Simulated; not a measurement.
Free-standing sheet of NiO2 (a trial structure of the 1H type):

```
CELL_PARAMETERS angstrom
2.76395 0.00000 0.00000
-1.38198 2.39365 0.00000
0.00000 0.00000 32.00000
ATOMIC_POSITIONS crystal
Ni 0.00000 0.00000 0.50000
O 0.33333 0.66667 0.53490
O 0.33333 0.66667 0.46510
```

All numbers below come from an electronic-structure code, DFT PBE+D3(BJ), scalar-relativistic, plane waves, PAW. Cutoff 420 eV; k points 18×18×1 on the computed 3-atom cell (Γ-centred); Gaussian smearing, width 0.10 eV; collinear spin from starting moments 1.01 0.39 0.39 μB. No periodic images along c.

Without a field its gap is none (metal or semimetal).

(1) An external electric field is applied along +c with the atoms held. How do the gap, the energy and the largest force respond?

The cell holds one magnetic atom, so it can only be ferromagnetic; an antiferromagnetic order may lie lower.

Results:

(1)
```json
{"field (V/Å)": "-0.20", "gap": "none (metal or semimetal)", "ΔE (meV/cell)": "-2.5", "largest force (eV/Å)": "0.033"}
{"field (V/Å)": "+0.10", "gap": "none (metal or semimetal)", "ΔE (meV/cell)": "-0.6", "largest force (eV/Å)": "0.017"}
{"field (V/Å)": "+0.20", "gap": "none (metal or semimetal)", "ΔE (meV/cell)": "-2.5", "largest force (eV/Å)": "0.033"}
{"field (V/Å)": "+0.35", "gap": "none (metal or semimetal)", "ΔE (meV/cell)": "-7.7", "largest force (eV/Å)": "0.059"}
```

Cost: 5 runs of about 8.1 core-minutes in all, on Intel Xeon Platinum 8375C (Ice Lake), Arm Neoverse V1 (shared hosts).